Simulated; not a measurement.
# Is this NbC structure a true minimum?

The structure comes from a generated guess, relaxed at this level; another structure or a mixture of phases may lie lower.

The calculation used DFT PBE, scalar-relativistic, plane waves, PAW. Cutoff 420 eV; k points 20×20×20 on the computed 2-atom cell (Γ-centred); Gaussian smearing, width 0.10 eV; no spin polarisation.

The cell below (2 atoms, space group F-43m (No. 216)) is relaxed within its symmetry.

```xyz
2
Lattice="0.0000 2.4198 2.4198 2.4198 0.0000 2.4198 2.4198 2.4198 0.0000" Properties=species:S:1:pos:R:3 pbc="T T T"
Nb    0.0000    0.0000    0.0000
C     3.6297    3.6297    3.6297
```

For the test a repeat of it with 4 atoms (edges 3.42, 3.42, 5.93 Å) was strained at random (σ = 1.5 % a component), the atoms were moved at random (σ = 0.10 Å), and all was relaxed again on a coarse 9×9×9 mesh (in the run’s order of axes) with 0.20 eV smearing, with no symmetry imposed.

The cell is a metal run without spin; a magnetic state may lie lower.

**Question.** What happens?

**Answer.** It returns, within 1 meV/atom of the unmoved cell on that mesh and with the same symmetry when read at 0.1 Å. So it is stable against the distortions that fit this cell and that this random move excites. Modes that don't fit the cell aren't tested.

Wall-clock times, where recorded: PBE single point (4 atoms), 8.5 s; PBE cell relaxation (2 runs, 2 to 4 atoms), 31 s to 4.2 min each. They ran on one thread of Arm Neoverse V1. The times give a sense of scale, and aren't a controlled comparison. The hosts were shared with other jobs. The program was a development build.
